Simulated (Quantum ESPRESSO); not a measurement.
AlCl: zone-centre phonons under several settings

```xyz
2
Lattice="0.0000 2.8486 2.8486 2.8486 0.0000 2.8486 2.8486 2.8486 0.0000" Properties=species:S:1:pos:R:3 pbc="T T T"
Al    2.8486    2.8486    2.8486
Cl    0.0000    0.0000    0.0000
```

The cell was built by a generator and needn't be a form met in nature.

All runs used Quantum ESPRESSO 7.5; k mesh 6 × 6 × 6, shifted; no spin polarisation; occupations smeared at first, fixed for the response.

| level | potentials | geometry | cutoff (eV) | volume (Å³/atom) | pressure (GPa) | lowest optical mode without the field (cm⁻¹) | sum of the Born charges (e) |
| --- | --- | --- | --- | --- | --- | --- | --- |
| AM05 | PseudoDojo 0.5 SR PBE stringent | given cell, atoms relaxed | 789 | 23.12 | 3.8 | 105 | 0.09 |
| LDA | PseudoDojo 0.4.1 SR LDA stringent | relaxed cell | 762 | ? | 0.0 | ? | ? |

Q: What stands in the row left open?

A: Volume 24.94 Å³/atom; lowest optical mode without the field 74 cm⁻¹; sum of the Born charges 0.07 e.

Caveats: the potentials were made for another functional, which shifts forces and pressure (some runs); the cell is more than 3 GPa from zero pressure, which shifts response properties (some runs).

For the row left open. Caveat: the mesh is thin for the dielectric tensor, Born charges and intensities, which usually come out too large; the Born charges break their sum rule by 0.07 e, a sign of too thin a mesh.

Of two timed runs behind this, the shorter took 4.3 min of wall time and the longer 12 min, on one thread of AMD EPYC 7R13 (Zen 3). For example: AM05 phonon run, 4.3 min. The hosts were shared with other jobs, which can slow a run.
